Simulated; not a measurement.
Theory: DFT PBE, scalar-relativistic, plane waves, PAW. All cells share a 420 eV cutoff and Γ-centred k meshes spaced at most about 0.3 Å⁻¹ (about 0.25 or finer for metals, 2π included). No spin polarisation.

Temperature and zero-point effects are left out.

Two forms of SiPdRu5 were relaxed alike.

A.

```cif
data_structure
_symmetry_space_group_name_H-M 'P4/mmm'
_symmetry_Int_Tables_number 123
_cell_length_a 3.9524
_cell_length_b 3.9524
_cell_length_c 6.4592
_cell_angle_alpha 90.000
_cell_angle_beta 90.000
_cell_angle_gamma 90.000
_cell_volume 100.90
loop_
_atom_site_label
_atom_site_type_symbol
_atom_site_symmetry_multiplicity
_atom_site_Wyckoff_symbol
_atom_site_fract_x
_atom_site_fract_y
_atom_site_fract_z
_atom_site_occupancy
Si1 Si 1 b 0.00000 0.00000 0.50000 1
Ru1 Ru 1 c 0.50000 0.50000 0.00000 1
Ru2 Ru 4 i 0.50000 0.00000 0.28455 1
Pd1 Pd 1 a 0.00000 0.00000 0.00000 1
```

B.

```cif
data_structure
_symmetry_space_group_name_H-M 'P4/mmm'
_symmetry_Int_Tables_number 123
_cell_length_a 3.6797
_cell_length_b 3.6797
_cell_length_c 7.7165
_cell_angle_alpha 90.000
_cell_angle_beta 90.000
_cell_angle_gamma 90.000
_cell_volume 104.49
loop_
_atom_site_label
_atom_site_type_symbol
_atom_site_symmetry_multiplicity
_atom_site_Wyckoff_symbol
_atom_site_fract_x
_atom_site_fract_y
_atom_site_fract_z
_atom_site_occupancy
Si1 Si 1 a 0.00000 0.00000 0.00000 1
Ru1 Ru 4 i 0.00000 0.50000 0.74784 1
Ru2 Ru 1 c 0.50000 0.50000 0.00000 1
Pd1 Pd 1 b 0.00000 0.00000 0.50000 1
```

Question: Which form is favoured at zero pressure, and by what margin per atom?

Answer: A is lower, by 213 meV/atom. A has space group P4/mmm (No. 123), 14.4 Å³/atom and no gap on its mesh; B has space group P4/mmm (No. 123), 14.9 Å³/atom and no gap. Counting Pd or Ru atoms around Si (for each partner element, those within 1.25 times its shortest distance or 1.15 times the sum of covalent radii, where it is the nearest in units of that sum or under 1.3; a plus sign parts groups by distance over the sum of covalent radii), A has Si 8+2 and B has Si 12. The denser one is the lower, and pressure would at first widen the difference. Even the lower one lies +0.08 eV/atom against the reference forms of the elements (uncorrected), so neither is stable at this level. Both come from invented guesses.

Cells relaxed within their symmetry can be saddle points.
